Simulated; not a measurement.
Computed with an electronic-structure code, DFT PBE, scalar-relativistic, plane waves, PAW. Settings: cutoff 420 eV, Γ-centred meshes spaced at most about 0.3 Å⁻¹, and about 0.25 Å⁻¹ or finer for metals (2π included), Gaussian smearing. No spin polarisation in the final relaxations.

All energies are static (0 K, no zero-point motion).

Two forms of Mg3GeN were relaxed alike.

A.

```yaml
crystal:
  lattice:
    - [5.91219, 0.00000, 0.00000]
    - [-2.95609, 5.12010, 0.00000]
    - [0.00000, 0.00000, 3.78524]
  atoms:
    - { symbol: Mg, position: [0.50000, 0.00000, 0.00000] }
    - { symbol: Mg, position: [0.00000, 0.50000, 0.00000] }
    - { symbol: Mg, position: [0.50000, 0.50000, 0.00000] }
    - { symbol: Ge, position: [0.00000, 0.00000, 0.00000] }
    - { symbol: N, position: [0.00000, 0.00000, 0.50000] }
```

B.

```yaml
crystal:
  lattice:
    - [4.19702, 0.00000, 0.00000]
    - [-2.09851, 3.63472, 0.00000]
    - [0.00000, 0.00000, 5.93325]
  atoms:
    - { symbol: Mg, position: [0.00000, 0.00000, 0.78461] }
    - { symbol: Mg, position: [0.00000, 0.00000, 0.21539] }
    - { symbol: Mg, position: [0.66667, 0.33333, 0.50000] }
    - { symbol: Ge, position: [0.33333, 0.66667, 0.50000] }
    - { symbol: N, position: [0.66667, 0.33333, 0.00000] }
```

Question: Which form is favoured at zero pressure, and by what margin per atom?

Answer: B is lower, by 129 meV/atom. A has space group P6/mmm (No. 191), 22.9 Å³/atom and no gap on its mesh; B has space group P-6m2 (No. 187), 18.1 Å³/atom and no gap. Counting Ge or N atoms around Mg (for each partner element, those within 1.25 times its shortest distance or 1.15 times the sum of covalent radii, where it is the nearest in units of that sum or under 1.3; a plus sign parts groups by distance over the sum of covalent radii; a slash parts the counts of unlike sites), A has Mg 2 and B has Mg 3/3+3. The denser one is the lower, and pressure would at first widen the difference. Even the lower one lies +0.50 eV/atom against the reference forms of the elements (uncorrected), so neither is stable at this level. In A, Mg is surrounded by 2 Ge at 2.96 Å, 4 Mg at 2.96 Å, 4 N at 3.51 Å and 2 Mg at 3.79 Å; Ge is surrounded by 2 N at 1.89 Å and 6 Mg at 2.96 Å; around N lie 2 Ge at 1.89 Å and 12 Mg at 3.51 Å. In B, Mg on a site of symmetry 3m has 1 Mg at 2.56 Å, 3 N at 2.74 Å, 3 Ge at 2.95 Å and 3 Mg at 2.95 Å; Ge is surrounded by 3 Mg at 2.42 Å and 6 Mg at 2.95 Å; around N lie 6 Mg at 2.74 Å and 2 Mg at 2.97 Å; 1 more site not described. Both come from invented guesses. A third cell relaxed alike, in Pm-3m, lies 0.92 eV/atom below the lower of the two.

A magnetic state wasn't ruled out in cells without spin, among them P-6m2. Cells relaxed within their symmetry can be saddle points.

Cost: 3 of the runs behind this (PBE cell relaxation; inputs of 5 atoms) took 27 s to 2.2 min of wall time each, on one thread of Arm Neoverse V2. Launch command: `dft run input.yaml --threads 1 --pin off --max-ram 2560MiB --backend cpu --events-out ev --progress --plain --runs-dir out`. The hosts were shared, and the program was a development build.
